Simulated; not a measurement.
Level of theory: DFT PBE, scalar-relativistic, plane waves, PAW. Cutoff 420 eV, Γ-centred meshes of about 0.25 Å⁻¹ or finer for metals and 0.3 Å⁻¹ for insulators (2π included), Gaussian smearing. No spin polarisation.

Relaxed forms of Ga₂PN:

Cell 1.

```cif
data_structure
_symmetry_space_group_name_H-M 'P-4m2'
_symmetry_Int_Tables_number 115
_cell_length_a 3.5666
_cell_length_b 3.5666
_cell_length_c 5.0186
_cell_angle_alpha 90.000
_cell_angle_beta 90.000
_cell_angle_gamma 90.000
_cell_volume 63.84
loop_
_atom_site_label
_atom_site_type_symbol
_atom_site_symmetry_multiplicity
_atom_site_Wyckoff_symbol
_atom_site_fract_x
_atom_site_fract_y
_atom_site_fract_z
_atom_site_occupancy
Ga1 Ga 2 g 0.50000 0.00000 0.70808 1
P1 P 1 a 0.00000 0.00000 0.00000 1
N1 N 1 c 0.50000 0.50000 0.50000 1
```

Cell 2.

```cif
data_structure
_symmetry_space_group_name_H-M 'I-42d'
_symmetry_Int_Tables_number 122
_cell_length_a 5.0464
_cell_length_b 5.0464
_cell_length_c 9.8996
_cell_angle_alpha 90.000
_cell_angle_beta 90.000
_cell_angle_gamma 90.000
_cell_volume 252.11
loop_
_atom_site_label
_atom_site_type_symbol
_atom_site_symmetry_multiplicity
_atom_site_Wyckoff_symbol
_atom_site_fract_x
_atom_site_fract_y
_atom_site_fract_z
_atom_site_occupancy
Ga1 Ga 8 d 0.25000 0.19234 0.37500 1
P1 P 4 a 0.00000 0.00000 0.00000 1
N1 N 4 b 0.50000 0.50000 0.00000 1
```

Question: How do gap and energy differ between these forms?

Answer: Gaps on the mesh: 1.13 eV for cell 2, none for cell 1. Lowest in energy is cell 2; cell 1 lies 96 meV/atom higher. The lowest form also has the widest gap. Counting N or P atoms around Ga (for each partner element, those within 1.25 times its shortest distance or 1.15 times the sum of covalent radii, where it is the nearest in units of that sum or under 1.3): cell 1 (P-4m2, 16.0 Å³/atom) has Ga 4; cell 2 (I-42d, 15.8 Å³/atom) has Ga 4.

Gaps are read on each cell's k mesh and can be smaller between its points; Kohn–Sham gaps at this level usually fall short of measured ones, and a small gap can close altogether. The zero gap of P-4m2 may come from the functional, which often closes small gaps. Trial moments fell under 0.15 μB along the way in P-4m2; another start might hold them. Cells relaxed within their symmetry can be saddle points. Some types were kept out of the candidates beforehand, so the set may lack a known form.

Wall times, where recorded: PBE single point (2 runs, 4 atoms), 15 to 16 s each; PBE cell relaxation (2 runs, 4 to 8 atoms), 87 s to 2.1 min each. They ran on one thread of Intel Xeon Platinum 8259CL (Skylake/Cascade Lake). Launch command: `dft run input.yaml --threads 1 --pin off --max-ram 2560MiB --backend cpu --events-out ev --progress --plain --runs-dir out`. This isn't a like-for-like benchmark. The hosts were shared, so the times are rough. The program was a development build.
